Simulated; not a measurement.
The elements of this relaxed trial crystal are hidden behind letters.

```
lattice vectors (Å)
   4.9878    0.0000    0.0000
   0.0000    4.9878    0.0000
   0.0000    0.0000    4.9878
fractional positions
X 0.0000 0.5000 0.0000
X 0.0000 0.0000 0.5000
X 0.5000 0.0000 0.0000
Z 0.5000 0.0000 0.5000
Z 0.5000 0.5000 0.0000
Z 0.0000 0.5000 0.5000
```

These are results of DFT PBE, scalar-relativistic, plane waves, PAW, not measurements. Settings of the last relaxation (6-atom cell): 420 eV, 6×6×6 k points, Gaussian smearing of 0.02 eV, no spin polarisation.

- Space group: Pm-3m (No. 221)
- Conventional cell: a = 4.988 Å
- Volume per atom: 20.68 Å³
- Density: 1.70 g/cm³
- Formation energy: −1.527 eV/atom
- Gap on the 6×6×6 mesh of the 6-atom cell: 2.14 eV

Energies are uncorrected and count from the elements' standard states at the same level.

Question: X is an s-block element of period 2 and Z is a p-block element of period 3. Which elements are they?

Answer: X = Li, Z = Cl, so the formula is LiCl. Density times volume gives a mean mass of 1.70 × 20.68/1.6605 = 21.2 u per atom, and this set has 21.2 u. Among the elements that the hints allow, noble gases aside, only these give it. Around Li lie 4 Cl at 2.49 Å; around Cl lie 4 Li at 2.49 Å.

Kohn–Sham gaps at this level usually fall short of measured ones. A structure relaxed within its symmetry needn't be a true minimum. Another cell of LiCl relaxed alike, in F-43m, lies 0.35 eV/atom lower, so this cell isn't the stable form at this level.

Wall-clock times, where recorded: PBE single point (6 atoms), 1.1 s; PBE cell relaxation (3 runs, 2 to 6 atoms), 5.9 to 12 s each. They ran on one thread of Arm Neoverse V1 or Intel Xeon Platinum 8488C (Sapphire Rapids). Launch command: `dft run input.yaml --threads 1 --pin off --max-ram 2048MiB --backend cpu --events-out ev --progress --plain --runs-dir out`. This isn't a like-for-like benchmark. The hosts were shared, so the times are rough. The program was a development build.
